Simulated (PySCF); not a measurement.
The system is BH3, in a box.

```
B H
1.0
    11.00000    0.00000    0.00000
     0.00000   11.00000    0.00000
     0.00000    0.00000   11.00000
B H
1 3
Direct
  0.48800 0.51994 0.50527
  0.57603 0.55601 0.55744
  0.46163 0.41479 0.50964
  0.42634 0.58903 0.44874
```

Base run:

| Item | Value |
| --- | --- |
| Program | PySCF 2.14.0 |
| Functional | SOGGA11 |
| Potentials or basis | 6-31g* (all-electron) |
| k mesh | 1 × 1 × 1 |
| Occupations | fixed |
| Spin | no spin polarisation |

Its results: gap between the frontier levels 5.74 eV.

Q: After a change of settings the same cell gave: gap between the frontier levels 5.93 eV. Which change was it?
A. functional from SOGGA11 to LDA
B. functional from SOGGA11 to B3PW91; dispersion from none to D3
C. functional from SOGGA11 to N12

A: C.

Caveats: this is a molecule in a periodic box at the Γ point, so its band gap is the HOMO-LUMO gap; the basis of atomic orbitals isn't converged, which shifts pressures, moduli and gaps.

Runs at the PBE level aren't shown here.

Timing: 4 timed runs behind this (inputs of 4 atoms) took 2 to 2.4 s of wall time each, on 2 threads of Intel Xeon at 2.7 GHz. The hosts were shared with other jobs, which can slow a run.
